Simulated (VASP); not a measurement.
Input of a VASP 6.6.1 run:

File INCAR:

```
SYSTEM = MgCl2
PREC = Accurate
ENCUT = 520
EDIFF = 1E-7
ISMEAR = 0
SIGMA = 0.02
LREAL = .FALSE.
LASPH = .TRUE.
NELM = 100
ALGO = Fast
ISIF = 2
LWAVE = .FALSE.
LCHARG = .FALSE.
LDIPOL = .TRUE.
IDIPOL = 3
DIPOL = 0.5 0.5 0.500
GGA = PE
IVDW = 12
IBRION = 2
NSW = 60
EDIFFG = -0.01
```

KPOINTS

```
regular mesh
0
G
  9 9 1
  0 0 0
```

The input POSCAR:

```
MgCl2
1.0
    3.3750572484      0.0000000000      0.0000000000
   -1.6875286242      2.9228853163      0.0000000000
    0.0000000000      0.0000000000     32.0000000000
Mg Cl
1 2
Direct
    0.0000000000      0.0000000000      0.5000000000
    0.3333333333      0.6666666667      0.5481238116
    0.3333333333      0.6666666667      0.4518761884
```

Potentials or basis: VASP PAW PBE potentials, release 64 (Mg, Cl).

The run is started by

```sh
$ cat potpaw_PBE.64/Mg/POTCAR potpaw_PBE.64/Cl/POTCAR > POTCAR
$ mpirun -np 1 vasp_std > vasp.out
```

Estimate the band gap on the k mesh.

5.09 eV, direct.

What does it give for the dispersion energy per atom?

-0.189 eV.

Step by step:
| step | energy change (eV) | largest force (eV/Å) | pressure (GPa) |
| --- | --- | --- | --- |
| 1 | 0.0000 | 0.1968 | 0.80 |
| 2 | -0.0027 | 0.0932 | 0.73 |
| 3 | -0.0036 | 0.0020 | 0.66 |

The PBE+D3(BJ) relaxation behind this (3 atoms in its input) took 2.2 min of wall time on one MPI rank of AMD EPYC 9R45 (Zen 5). The host was shared with other jobs, which can slow a run.
